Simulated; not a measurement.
The guess for Al₂SiF₂ was proposed by analogy with related compounds (R-3m, No. 166). Its size is a guess.

```
Al Si F
1.0
     1.75000    1.01036    6.60000
    -1.75000    1.01036    6.60000
     0.00000   -2.02073    6.60000
Al Si F
2 1 2
Direct
  0.40800 0.40800 0.40800
  0.59200 0.59200 0.59200
  0.00000 0.00000 0.00000
  0.78200 0.78200 0.78200
  0.21800 0.21800 0.21800
```

All numbers below come from DFT PBE, scalar-relativistic, plane waves, PAW. Cutoff 420 eV, Gaussian smearing, Γ-centred meshes. Cell and atoms relax first on a coarse mesh, the cell is then made exact in the group found at 0.06 to 0.08 Å, and last on a converged mesh; the steps can't lower the symmetry of their start. No spin polarisation.

A guess keeps its type if space group and coordination stay and the shape of the cell changes little (axis ratios within about 15 %, angles within 6°); the volume may change.

Q: Does this structure survive the relaxation?

A: It doesn't keep its type. The symmetry stays R-3m (No. 166). The volume per atom grows by 5.5 %, from 14.0 to 14.8 Å³. The shortest distance goes from 2.18 Å (Al–F) to 2.10 Å (Al–F). The ratio c/a of the conventional cell changes by a factor of 1.74. Counting neighbours within 15 % of an atom's shortest distance, the start has Al 3, F 3, Si 6 and the end Al 3, F 3, Si 12. In detail, at the end Al has 3 F at 2.10 Å and 3 Si at 2.61 Å; Si is surrounded by 6 Al at 2.61 Å and 6 Si at 2.96 Å; around F lie 3 Al at 2.10 Å.

```xyz
5
Lattice="1.4803 0.8547 9.7305 -1.4803 0.8547 9.7305 0.0000 -1.7093 9.7305" Properties=species:S:1:pos:R:3 pbc="T T T"
Al    0.0000    0.0000   11.7010
Al    0.0000    0.0000   17.4904
Si    0.0000    0.0000    0.0000
F     0.0000    0.0000   22.6571
F     0.0000    0.0000    6.5343
```

The last run used a 12×12×12 mesh for its 5-atom cell and Gaussian smearing of 0.10 eV. No dispersion correction is applied, so the spacing and binding between layers, chains or molecules are poorly described. A structure relaxed within its symmetry needn't be a true minimum. Another cell of the same search, in C2/m, lies 201 meV/atom lower, so this cell isn't the stable form at this level.

Wall time of the runs with 5 atoms in the input, where recorded: PBE single point (2 runs), 19 s each on one thread; PBE cell relaxation (3 runs), 37 s to 7.2 min each on 1 to 4 threads. They ran on Intel Xeon at 2.5 GHz (Skylake/Cascade Lake). Launch command of the longest: `dft run input.yaml --threads 1 --pin off --max-ram 2560MiB --backend cpu --events-out ev --progress --plain --runs-dir out`. The times give a sense of scale, and aren't a controlled comparison. The hosts were shared, and the program was a development build.
